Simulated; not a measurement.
# A two-dimensional sheet of SiGe of the honeycomb type: a line through an energy map

Aim: follow the energy of a two-dimensional sheet of SiGe of the honeycomb type (2 atoms in the cell) along one coordinate, buckling: height of Si1 above Ge2, with the other held at lattice constant a of the sheet (both vectors scaled alike) = 4.030 Å.

Program: an electronic-structure code. Level of theory: DFT LDA, scalar-relativistic, plane waves, PAW. These are calculated values, not measurements.

29 further runs of the same task are left out: 29 set aside as unsound or not needed.

### 1 The structure to begin with

It takes space group P-6m2 (No. 187, hexagonal). The conventional cell has a = 4.030 Å, b = 4.030 Å, c = 28.000 Å, α = 90.00°, β = 90.00°, γ = 120.00°. Around Si (site symmetry -6m2) lie 3 Ge at 2.33 Å. Ge (site symmetry -6m2) is surrounded by 3 Si at 2.33 Å.

Coordinates:

```cif
data_structure
_symmetry_space_group_name_H-M 'P 1'
_symmetry_Int_Tables_number 1
_cell_length_a 4.0300
_cell_length_b 4.0300
_cell_length_c 28.0000
_cell_angle_alpha 90.000
_cell_angle_beta 90.000
_cell_angle_gamma 120.000
_cell_volume 393.82
loop_
_atom_site_label
_atom_site_type_symbol
_atom_site_fract_x
_atom_site_fract_y
_atom_site_fract_z
_atom_site_occupancy
Si1 Si 0.33333 0.66667 0.50000 1
Ge1 Ge 0.66667 0.33333 0.50000 1
```

This is the geometry of the first run shown, built on a cell relaxed beforehand with the same method.

### 2 What is varied

Atoms count from 1 in the order of the input.

The lattice constant and the buckling of a sheet are varied, nothing relaxed.

- lattice constant a of the sheet (both vectors scaled alike): 8 values from 3.681 to 4.030 Å
- buckling: height of Si1 above Ge2: 8 values from 0.000 to 1.000 Å

Nothing else is relaxed. Points are written as (first, second).

### 3 Grid point (4.030 Å, 0.000 Å)

Along c the cell is not periodic, so the sheet has no images above or below.

input.yaml

```yaml
crystal:
  lattice:
    - [4.03, 0.0, 0.0]
    - [-2.015, 3.4900823773, 0.0]
    - [0.0, 0.0, 28.0]
  atoms:
    - { symbol: Si, position: [0.3333333333, 0.6666666667, 0.5] }
    - { symbol: Ge, position: [0.6666666667, 0.3333333333, 0.5] }
  periodic: [true, true, false]
basis:
  ecutwfc: 420
kpoints:
  mp_grid: { grid: [12, 12, 1] }
hamiltonian:
  xc: lda
  pseudopotentials: { kind: paw, paw: { folder: soft_1 } }
scf:
  occupations: { method: gaussian, width: 0.1 }
output:
  forces: true
  stress: true
  eigenvalues: true
```

Launch:

```
> dft run input.yaml --threads 1 --pin off --max-ram 3072MiB --backend cpu --events-out ev --progress --plain --runs-dir out
```

Log, shortened:

```text
Warning: <dir> the record states the generating functional pbe (its physics header spells it `PBE`), which answers neither for hamiltonian.xc's functional nor for the lda family's — results may be inconsistent (PPs are generated against a specific XC)
[...]
Warning: RAYON_NUM_THREADS=1 ignored (pool sized by the plan → 1); use --threads N
[...]
Pseudopotentials: kind: paw
Pseudopotential: Si, paw, valence charge 4, recommended cutoff 420 eV (normal), <dir>
Pseudopotential: Ge, paw, valence charge 14, recommended cutoff 420 eV (normal), <dir>
Functional definition: SPW92
[...]
Crystal: 2 atoms, lattice volume = 393.821 Å³
Basis set: ecut = 420 eV, 7713 PW (Γ)
Bands: 13, of which v1, the nominal top of the filled ones, is band 9 counted from 1 (8 counted from 0)
Symmetry: 12 space group operations
Space group: P-6m2 (ITA 187), of the structure as read, at distance tolerance 7.3e-5 Å
k-points: 19 of 144 (time reversal used)
[...]
SCF iter   1: F=—  HF=-4823.003057 eV  |F-HF|=—  |Δ(HF+E_count)|=         —  Δρ=1.23e-2  dr2=5.79e-1  ethr=3.10e-3  ⟨swp⟩=10.3  Hψ=2239  notcnv=0
[...]
SCF iter   7: F=-4822.814506 eV  HF=-4822.814506 eV  |F-HF|=1.64e-9  |Δ(HF+E_count)|=   4.03e-7  Δρ=1.61e-6  dr2=1.46e-8  ethr=5.56e-10  ⟨swp⟩=4.6  Hψ=1173  notcnv=0
[...]
SCF converged after 7 iterations
Free energy (F): -4822.814506 eV
[...]
E sigma→0 (E₀):  -4822.813886 eV
Entropy (-TS):   -0.001241 eV (-0.620 meV/atom)
Fermi energy:    -4.761534 eV
[...]
--- Forces (eV/Å), atoms counted from 1 ---
  atom   1  Si     0.00000000    -0.00000000     0.00000000
  atom   2  Ge     0.00000000     0.00000000     0.00000000
[...]
--- 2D stress c σ (N/m, compression-positive) ---
       -2.594542       0.000000       0.000000
        0.000000      -2.594542       0.000000
        0.000000       0.000000       0.000000
  P = ½ c Tr σ = -2.5945 N/m
--- Band table (eV; the first three rows and the last of 19) ---
  k-point 0: bands = ["-29.8243", "-29.8243", "-29.8141", "-29.7851", "-29.7851", "-16.4333", "-7.6876", "-6.5148", "-6.5148", "-5.1423", "-1.9969", "-1.9969", "-1.5425"]
[...]
  ° read free of the cell's end (the report's vacuum.weakly_bound_levels)
```

Wall time 11 s (1 thread of Arm Neoverse V2, shared host); peak memory 0.43 GiB.

From the log: work function 4.76 eV.

### 4 Point (4.030 Å, 0.143 Å)

Changes to input.yaml since step 3:

```diff
@@ -6,4 +6,4 @@
   atoms:
-    - { symbol: Si, position: [0.3333333333, 0.6666666667, 0.5] }
-    - { symbol: Ge, position: [0.6666666667, 0.3333333333, 0.5] }
+    - { symbol: Si, position: [0.3333333333, 0.6666666667, 0.5025535714] }
+    - { symbol: Ge, position: [0.6666666667, 0.3333333333, 0.4974464286] }
   periodic: [true, true, false]
```

Launch:

```
> dft run input.yaml --threads 1 --pin off --max-ram 3072MiB --backend cpu --events-out ev --progress --plain --runs-dir out
```

Log, shortened:

```text
Warning: <dir> the record states the generating functional pbe (its physics header spells it `PBE`), which answers neither for hamiltonian.xc's functional nor for the lda family's — results may be inconsistent (PPs are generated against a specific XC)
[...]
Warning: RAYON_NUM_THREADS=1 ignored (pool sized by the plan → 1); use --threads N
[...]
[... 4 set-up lines as earlier in the session ...]
[...]
Crystal: 2 atoms, lattice volume = 393.821 Å³
Basis set: ecut = 420 eV, 7713 PW (Γ)
Bands: 13, of which v1, the nominal top of the filled ones, is band 9 counted from 1 (8 counted from 0)
Symmetry: 6 space group operations
Space group: P3m1 (ITA 156), of the structure as read, at distance tolerance 7.3e-5 Å
k-points: 19 of 144 (time reversal used)
[...]
SCF iter   1: F=—  HF=-4823.016380 eV  |F-HF|=—  |Δ(HF+E_count)|=         —  Δρ=1.22e-2  dr2=5.81e-1  ethr=3.10e-3  ⟨swp⟩=10.6  Hψ=2274  notcnv=0
[...]
SCF iter   8: F=-4822.825676 eV  HF=-4822.825676 eV  |F-HF|=2.53e-9  |Δ(HF+E_count)|=   3.62e-8  Δρ=7.22e-7  dr2=3.02e-9  ethr=5.56e-10  ⟨swp⟩=6.6  Hψ=1109  notcnv=0
[...]
SCF converged after 8 iterations
Free energy (F): -4822.825676 eV
[...]
E sigma→0 (E₀):  -4822.825056 eV
Entropy (-TS):   -0.001240 eV (-0.620 meV/atom)
Fermi energy:    -4.764493 eV
[...]
--- Forces (eV/Å), atoms counted from 1 ---
  atom   1  Si     0.00000000    -0.00000000     0.14711489
  atom   2  Ge     0.00000000     0.00000000    -0.14710250
[...]
--- 2D stress c σ (N/m, compression-positive) ---
       -2.601060       0.000000       0.000000
        0.000000      -2.601060       0.000000
        0.000000       0.000000       0.000000
  P = ½ c Tr σ = -2.6011 N/m
--- Band table (eV; the first three rows and the last of 19) ---
  k-point 0: bands = ["-29.7862", "-29.7862", "-29.7813", "-29.7521", "-29.7521", "-16.3912", "-7.7025", "-6.4598", "-6.4598", "-5.0886", "-1.9605", "-1.9605", "-1.6035"]
[...]
  ° read free of the cell's end (the report's vacuum.weakly_bound_levels)
```

Wall time 11 s (1 thread of Arm Neoverse V2, shared host); peak memory 0.43 GiB.

Read from this run: work function 4.78 eV (top face), 4.75 eV (bottom face).

### 5 Point (4.030 Å, 0.286 Å)

Changes to input.yaml since step 4:

```diff
@@ -6,4 +6,4 @@
   atoms:
-    - { symbol: Si, position: [0.3333333333, 0.6666666667, 0.5025535714] }
-    - { symbol: Ge, position: [0.6666666667, 0.3333333333, 0.4974464286] }
+    - { symbol: Si, position: [0.3333333333, 0.6666666667, 0.5051071429] }
+    - { symbol: Ge, position: [0.6666666667, 0.3333333333, 0.4948928571] }
   periodic: [true, true, false]
@@ -22 +22,5 @@
   eigenvalues: true
+  write_density: true
+  write_potential: true
+  elf: true
+  volumetric_format: npy
```

Launch:

```
> dft run input.yaml --threads 1 --pin off --max-ram 3072MiB --backend cpu --events-out ev --progress --plain --runs-dir out
```

Log, shortened:

```text
[...]
WARN: The output density's exchange-correlation potential varies sharply where the density is thin. Do not read a vacuum level from v_tot or v_xc, or from such a field of the output density. On a cell that repeats whose density bears no net charge and no dipole along the vacuum's axis use [...]
SCF converged after 8 iterations
Free energy (F): -4822.851700 eV
[...]
E sigma→0 (E₀):  -4822.851058 eV
Entropy (-TS):   -0.001283 eV (-0.642 meV/atom)
Fermi energy:    -4.773242 eV
[...]
--- Forces (eV/Å), atoms counted from 1 ---
  atom   1  Si     0.00000000    -0.00000000     0.19299748
  atom   2  Ge     0.00000000     0.00000000    -0.19293620
[...]
--- 2D stress c σ (N/m, compression-positive) ---
       -2.637664       0.000000       0.000000
        0.000000      -2.637664       0.000000
        0.000000       0.000000       0.000000
  P = ½ c Tr σ = -2.6377 N/m
--- Band table (eV; the first three rows and the last of 19) ---
  k-point 0: bands = ["-29.6880", "-29.6791", "-29.6791", "-29.6575", "-29.6575", "-16.2666", "-7.7486", "-6.2982", "-6.2982", "-4.9274", "-1.8547", "-1.8547", "-1.7730"]
[...]
  ° read free of the cell's end (the report's vacuum.weakly_bound_levels)
```

Run time: 17 s. Hardware: 1 thread of Arm Neoverse V2, shared host; peak memory 0.45 GiB.

From the log: work function 4.79 eV (top face), 4.75 eV (bottom face).

Density in a lattice plane of the grid's cell (edges 4.03 and 28.00 Å, at 0.333 of the third edge), which holds Ge.

Ten even steps from ' ' (0.00 e/Å³) to '@' (40.17 e/Å³):
```
            
            
            
            
            
            
            
            
            
        @@  
            
            
            
            
            
            
            
            
            
            
```
Columns run along the first of these edges and rows up along the second, over one cell in 6 and 20 even steps from the bottom left corner. Atoms in the plane (fractional): Ge at (0.67, 0.49).

ELF in the same plane.

Values, 12 rows by 6 columns:
```
0.00 0.00 0.00 0.00 0.00 0.00
0.00 0.00 0.00 0.00 0.00 0.00
0.00 0.00 0.00 0.00 0.00 0.00
0.00 0.00 0.00 0.00 0.00 0.00
0.08 0.09 0.08 0.10 0.12 0.10
0.68 0.46 0.68 0.38 0.51 0.38
0.07 0.03 0.07 0.24 0.34 0.24
0.00 0.00 0.00 0.00 0.00 0.00
0.00 0.00 0.00 0.00 0.00 0.00
0.00 0.00 0.00 0.00 0.00 0.00
0.00 0.00 0.00 0.00 0.00 0.00
0.00 0.00 0.00 0.00 0.00 0.00
```
Columns run along the first of these edges and rows up along the second, over one cell in 6 and 12 even steps from the bottom left corner. Atoms in the plane (fractional): Ge at (0.67, 0.49).

Both are smooth fields of the valence electrons: close to the nuclei they are not physical.

Maxima of ELF outside the ion cores: 0.89 on the Si–Ge line, 1.0 Å from Si; 0.85 beside Si, off the lines to its neighbours, 1.1 Å from Si; 0.66 beside Ge, off the lines to its neighbours, 1.5 Å from Ge.

### 6 The run at (4.030 Å, 0.429 Å)

input.yaml

```yaml
crystal:
  lattice:
    - [4.03, 0.0, 0.0]
    - [-2.015, 3.4900823773, 0.0]
    - [0.0, 0.0, 28.0]
  atoms:
    - { symbol: Si, position: [0.3333333333, 0.6666666667, 0.5076607143] }
    - { symbol: Ge, position: [0.6666666667, 0.3333333333, 0.4923392857] }
  periodic: [true, true, false]
basis:
  ecutwfc: 420
kpoints:
  mp_grid: { grid: [12, 12, 1] }
hamiltonian:
  xc: lda
  pseudopotentials: { kind: paw, paw: { folder: soft_1 } }
scf:
  occupations: { method: gaussian, width: 0.1 }
output:
  forces: true
  stress: true
  eigenvalues: true
```

Launch:

```
> dft run input.yaml --threads 1 --pin off --max-ram 3072MiB --backend cpu --events-out ev --progress --plain --runs-dir out
```

Log, shortened:

```text
[...]
SCF converged after 7 iterations
Free energy (F): -4822.873737 eV
[...]
E sigma→0 (E₀):  -4822.872859 eV
Entropy (-TS):   -0.001756 eV (-0.878 meV/atom)
Fermi energy:    -4.756783 eV
[...]
--- Forces (eV/Å), atoms counted from 1 ---
  atom   1  Si     0.00000000    -0.00000000     0.08961899
  atom   2  Ge     0.00000000     0.00000000    -0.08950770
[...]
--- 2D stress c σ (N/m, compression-positive) ---
       -2.883993       0.000000       0.000000
        0.000000      -2.883993       0.000000
        0.000000       0.000000       0.000000
  P = ½ c Tr σ = -2.8840 N/m
--- Band table (eV; the first three rows and the last of 19) ---
  k-point 0: bands = ["-29.5634", "-29.5413", "-29.5413", "-29.5253", "-29.5253", "-16.0782", "-7.8341", "-6.0532", "-6.0532", "-4.6787", "-2.0198", "-1.7022", "-1.7022"]
[...]
```

Wall time 9.4 s (1 thread of Arm Neoverse V2, shared host); peak memory 0.43 GiB.

From the log: work function 4.78 eV (top face), 4.73 eV (bottom face); gap on the mesh 0.02 eV, too small against the smearing to count.

### 7 Point (4.030 Å, 0.714 Å)

Changes to input.yaml since step 6:

```diff
@@ -6,4 +6,4 @@
   atoms:
-    - { symbol: Si, position: [0.3333333333, 0.6666666667, 0.5076607143] }
-    - { symbol: Ge, position: [0.6666666667, 0.3333333333, 0.4923392857] }
+    - { symbol: Si, position: [0.3333333333, 0.6666666667, 0.51275] }
+    - { symbol: Ge, position: [0.6666666667, 0.3333333333, 0.48725] }
   periodic: [true, true, false]
```

Launch:

```
> dft run input.yaml --threads 1 --pin off --max-ram 3072MiB --backend cpu --events-out ev --progress --plain --runs-dir out
```

Log, shortened:

```text
Warning: <dir> the record states the generating functional pbe (its physics header spells it `PBE`), which answers neither for hamiltonian.xc's functional nor for the lda family's — results may be inconsistent (PPs are generated against a specific XC)
[...]
Warning: RAYON_NUM_THREADS=1 ignored (pool sized by the plan → 1); use --threads N
[...]
[... 4 set-up lines as earlier in the session ...]
[...]
Crystal: 2 atoms, lattice volume = 393.821 Å³
Basis set: ecut = 420 eV, 7713 PW (Γ)
Bands: 13, of which v1, the nominal top of the filled ones, is band 9 counted from 1 (8 counted from 0)
[... 2 set-up lines as earlier in the session ...]
k-points: 19 of 144 (time reversal used)
[...]
SCF iter   1: F=—  HF=-4823.033023 eV  |F-HF|=—  |Δ(HF+E_count)|=         —  Δρ=1.14e-2  dr2=6.55e-1  ethr=3.10e-3  ⟨swp⟩=9.8  Hψ=2179  notcnv=0
[...]
SCF iter   7: F=-4822.796760 eV  HF=-4822.796760 eV  |F-HF|=5.52e-8  |Δ(HF+E_count)|=   3.95e-7  Δρ=2.86e-6  dr2=7.47e-8  ethr=5.56e-10  ⟨swp⟩=13.2  Hψ=1848  notcnv=0
[...]
SCF converged after 7 iterations
Free energy (F): -4822.796760 eV
[...]
E sigma→0 (E₀):  -4822.795993 eV
Entropy (-TS):   -0.001532 eV (-0.766 meV/atom)
Fermi energy:    -4.792910 eV
[...]
--- Forces (eV/Å), atoms counted from 1 ---
  atom   1  Si    -0.00000000     0.00000000    -0.76432812
  atom   2  Ge     0.00000000    -0.00000000     0.76415445
[...]
--- 2D stress c σ (N/m, compression-positive) ---
       -3.207719       0.000000       0.000000
        0.000000      -3.207719       0.000000
        0.000000       0.000000       0.000000
  P = ½ c Tr σ = -3.2077 N/m
--- Band table (eV; the first three rows and the last of 19) ---
  k-point 0: bands = ["-29.1878", "-29.1604", "-29.1604", "-29.1067", "-29.1067", "-15.4743", "-8.0699", "-5.2967", "-5.2967", "-3.8944", "-2.5897", "-1.2474", "-1.2474"]
[...]
```

It took 9.7 s on 1 thread of Arm Neoverse V2, shared host; peak memory 0.43 GiB.

Read from this run: work function 4.82 eV (top face), 4.77 eV (bottom face); gap on the mesh 0.03 eV, too small against the smearing to count.

### 8 Point (4.030 Å, 0.857 Å)

Changes to input.yaml since step 7:

```diff
@@ -6,4 +6,4 @@
   atoms:
-    - { symbol: Si, position: [0.3333333333, 0.6666666667, 0.51275] }
-    - { symbol: Ge, position: [0.6666666667, 0.3333333333, 0.48725] }
+    - { symbol: Si, position: [0.3333333333, 0.6666666667, 0.5153035714] }
+    - { symbol: Ge, position: [0.6666666667, 0.3333333333, 0.4846964286] }
   periodic: [true, true, false]
```

Launch:

```
> dft run input.yaml --threads 1 --pin off --max-ram 3072MiB --backend cpu --events-out ev --progress --plain --runs-dir out
```

Log, shortened:

```text
Warning: <dir> the record states the generating functional pbe (its physics header spells it `PBE`), which answers neither for hamiltonian.xc's functional nor for the lda family's — results may be inconsistent (PPs are generated against a specific XC)
[...]
Warning: RAYON_NUM_THREADS=1 ignored (pool sized by the plan → 1); use --threads N
[...]
[... 4 set-up lines as earlier in the session ...]
[...]
Crystal: 2 atoms, lattice volume = 393.821 Å³
Basis set: ecut = 420 eV, 7713 PW (Γ)
Bands: 13, of which v1, the nominal top of the filled ones, is band 9 counted from 1 (8 counted from 0)
[... 2 set-up lines as earlier in the session ...]
k-points: 19 of 144 (time reversal used)
[...]
SCF iter   1: F=—  HF=-4822.907838 eV  |F-HF|=—  |Δ(HF+E_count)|=         —  Δρ=1.11e-2  dr2=7.24e-1  ethr=3.10e-3  ⟨swp⟩=9.9  Hψ=2145  notcnv=0
[...]
SCF iter   8: F=-4822.640932 eV  HF=-4822.640932 eV  |F-HF|=1.23e-9  |Δ(HF+E_count)|=   2.47e-7  Δρ=3.05e-6  dr2=7.65e-8  ethr=5.56e-10  ⟨swp⟩=9.8  Hψ=1825  notcnv=0
[...]
SCF converged after 8 iterations
Free energy (F): -4822.640932 eV
[...]
E sigma→0 (E₀):  -4822.639885 eV
Entropy (-TS):   -0.002094 eV (-1.047 meV/atom)
Fermi energy:    -4.794744 eV
[...]
--- Forces (eV/Å), atoms counted from 1 ---
  atom   1  Si    -0.00000000     0.00000000    -1.41538769
  atom   2  Ge     0.00000000    -0.00000000     1.41567621
[...]
--- 2D stress c σ (N/m, compression-positive) ---
       -3.371590       0.000000       0.000000
        0.000000      -3.371590       0.000000
        0.000000       0.000000       0.000000
  P = ½ c Tr σ = -3.3716 N/m
--- Band table (eV; the first three rows and the last of 19) ---
  k-point 0: bands = ["-28.9995", "-28.9711", "-28.9711", "-28.9000", "-28.9000", "-15.1081", "-8.2202", "-4.8471", "-4.8471", "-3.4325", "-2.8760", "-1.0029", "-1.0029"]
[...]
```

Run time: 10 s. Hardware: 1 thread of Arm Neoverse V2, shared host; peak memory 0.43 GiB.

Read from this run: work function 4.81 eV (top face), 4.78 eV (bottom face).

### 9 The run at (4.030 Å, 1.000 Å)

Changes to input.yaml since step 8:

```diff
@@ -6,4 +6,4 @@
   atoms:
-    - { symbol: Si, position: [0.3333333333, 0.6666666667, 0.5153035714] }
-    - { symbol: Ge, position: [0.6666666667, 0.3333333333, 0.4846964286] }
+    - { symbol: Si, position: [0.3333333333, 0.6666666667, 0.5178571429] }
+    - { symbol: Ge, position: [0.6666666667, 0.3333333333, 0.4821428571] }
   periodic: [true, true, false]
```

Launch:

```
> dft run input.yaml --threads 1 --pin off --max-ram 3072MiB --backend cpu --events-out ev --progress --plain --runs-dir out
```

Log, shortened:

```text
[...]
SCF converged after 7 iterations
Free energy (F): -4822.395324 eV
[...]
E sigma→0 (E₀):  -4822.392880 eV
Entropy (-TS):   -0.004887 eV (-2.443 meV/atom)
Fermi energy:    -4.536378 eV
[...]
--- Forces (eV/Å), atoms counted from 1 ---
  atom   1  Si    -0.00000000     0.00000000    -2.00570251
  atom   2  Ge     0.00000000     0.00000000     2.00559162
[...]
--- 2D stress c σ (N/m, compression-positive) ---
       -3.553623       0.000000       0.000000
        0.000000      -3.553623       0.000000
        0.000000       0.000000       0.000000
  P = ½ c Tr σ = -3.5536 N/m
--- Band table (eV; the first three rows and the last of 19) ---
  k-point 0: bands = ["-28.8738", "-28.8461", "-28.8461", "-28.7672", "-28.7672", "-14.7700", "-8.4088", "-4.4299", "-4.4299", "-3.1814", "-2.9974", "-0.8174", "-0.8174"]
[...]
```

It took 10 s on 1 thread of Arm Neoverse V2, shared host; peak memory 0.43 GiB.

Read from this run: work function 4.56 eV (top face), 4.52 eV (bottom face).

### 10 What came out

| buckling: height of Si1 above Ge2 (Å) | step | energy (meV/atom) | slope (meV/atom per Å) | band gap on the k-mesh (eV) |
| --- | --- | --- | --- | --- |
| 0.000 | 3 | 30 | 0 | 0.000 |
| 0.143 | 4 | 24 | −74 | 0.000 |
| 0.286 | 5 | 11 | −96 | 0.000 |
| 0.429 | 6 | 0 | −45 | 0.022 |
| 0.571 | – | 3.8 | 118 | 0.026 |
| 0.714 | 7 | 38 | 382 | 0.030 |
| 0.857 | 8 | 116 | 708 | 0.000 |
| 1.000 | 9 | 239 | 1003 | 0.000 |

Energies count from the lowest point of the line. Rows without a step come from runs not printed here or follow by symmetry. Slopes come from the forces (and the stress, where the cell changes), not from differences of energies.

The lowest point of the line is at 0.429 Å. Energies and slopes round the minimum, fitted together, put the minimum at 0.4798 Å, with a curvature of about 1000 meV/atom per Å². The highest point computed, at 1.000 Å, lies 239 meV/atom above the lowest. The gap on the mesh reads zero on part of the line; semilocal functionals close small gaps early. This is one cut through a surface in two coordinates; the map's lowest point lies off it. The gap on the mesh closes on part of the grid.

Counted by bands, a gap of 0.03 eV stays open on the mesh in one run that reads as metallic: the smearing reaches across it.
